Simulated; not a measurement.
An ordered 4-atom cell of Zn2TeS on the wurtzite lattice (P3m1), relaxed with r2SCAN, was run under altered settings. All numbers are computed, without spin polarisation but where a row says otherwise.

```
S Te Zn
1.0
     4.06963    0.00000    0.00000
    -2.03481    3.52440    0.00000
     0.00000    0.00000    6.68522
S Te Zn
1 1 2
Direct
  0.66667 0.33333 0.00130
  0.33333 0.66667 0.49556
  0.66667 0.33333 0.65319
  0.33333 0.66667 0.09996
```

The base run's other keys:
```yaml
kpoints:
  mp_grid: { grid: [6, 6, 2] }
hamiltonian:
  xc: hse06
scf:
  occupations: { method: fixed }
  n_extra_bands: 5
```

It takes 18 iterations with 1859 plane waves at 420 eV and 14 k points, and leaves a mean stress of +0.95 GPa. The gap over this mesh is 1.227 eV. It ran on 4 threads of Arm Neoverse V1 (shared host).

Outcomes, with energy and stress as changes against the base:
```csv
setting,outcome,ΔF (meV/atom),Δ mean stress (GPa),gap on the mesh (eV),iterations,wall time
"PBE hybrid, exx coeff 1.5, omega 0.3 1/Å",refused,–,–,–,–,0.02 s
scf.exx.ecutfock_ratio: 4,converged,0.0,0.0,1.227,18,33 s
basis.ecutwfc: 160,"converged, warned",+20577,+1.2,1.299,20,10 s
"kpoints.mp_grid.grid: [5, 5, 5]",converged,+3.6,+0.1,1.229,20,53 s
```
A dash marks a value that wasn't obtained or can't be compared. Stress is positive in compression. The base took 35 s. The base's mesh is coarse for a hybrid, so its own values aren't converged.

- PBE hybrid, exx coeff 1.5, omega 0.3 1/Å. The program doesn't start. Error: invalid value for `hamiltonian.xc.exx.coeff`: must be finite and in (0, 1]; got 1.5
- basis.ecutwfc: 160. 427 plane waves in place of 1859. The free energy moves by +20577 meV an atom, the mean stress by +1.2 GPa and the gap on the mesh by +0.072 eV (to 1.299). The basis is too small: these are errors of the cutoff. Warned: cutoff below recommended.
- kpoints.mp_grid.grid: [5, 5, 5]. The free energy moves by +3.6 meV an atom, the mean stress by +0.1 GPa and the gap on the mesh by +0.002 eV (to 1.229). 

Within 1 meV an atom, 0.1 GPa and 0.005 eV of the base stay: scf.exx.ecutfock_ratio: 4.

No spin-orbit coupling is included; it can move band edges with weight on the heavy atoms by tenths of an eV.

The stress of a hybrid is loosely converged in these runs.

The meshes of the hybrids are coarse, so their gaps aren't converged to the digits shown.
